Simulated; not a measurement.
Notes on K₂MoO₄

```xyz
14
Lattice="0.0000 6.1391 0.0000 6.2296 -3.0696 0.0000 3.3278 0.0000 -6.8352" Properties=species:S:1:pos:R:3 pbc="T T T"
O     6.2595    0.0000   -4.2583
O     3.2979    3.0696   -2.5769
Mo    4.7573    0.0000   -5.2802
Mo    4.8001    3.0696   -1.5550
O     3.2063    0.0000   -4.4360
O     6.3511    3.0696   -2.3991
O     4.8383    1.4672   -6.3294
O     4.7191   -1.6023   -0.5058
O     4.7191    1.6023   -0.5058
O     4.8383    4.6719   -6.3294
K     6.7768    3.0696   -5.0649
K     2.7806    0.0000   -1.7703
K     2.6704    3.0696   -5.2289
K     6.8871    0.0000   -1.6063
```

Level: r2SCAN, no spin polarisation; 500 eV; 5×5×4 Γ-centred mesh; fermi-dirac occupations (width 0.13 eV); the program, fixed geometry.

**Question.** What does the stress say?

**Answer.** The pressure is -3.9 GPa (compression positive), so with the atoms held at these fractions the cell would first shrink; the forces are large, so a full relaxation may end otherwise. The principal stresses -5.2, -4.5, -2.1 GPa differ, so its shape would change too.

**Question.** Where is the largest force?

**Answer.** The largest is on Mo3 (and as large on other atoms): 2.23 eV/Å, components (1.39, 0.00, -1.75). It makes 157° with the line to a nearest neighbour, O5 at 1.77 Å, pointing away from it.

**Question.** What is the band gap?

**Answer.** The gap is 4.34 eV, indirect (the least direct gap found is 4.50 eV). A semilocal functional usually gives too small a gap.

**Question.** What is the character of the valence top and the conduction bottom?

**Answer.** Within 0.7 eV of the edges, the states project mainly on O p (97 %) below the gap and on Mo d (55 %) and O p (38 %) above it.

Origin: a known structure type with other elements, at an estimated volume, so it need not be a known compound. Caveats: atoms or cell far from equilibrium.

Time and hardware: the run behind this (14 atoms in its input) took 2.2 min of wall time on one thread (processor not recorded). The program was a development build.
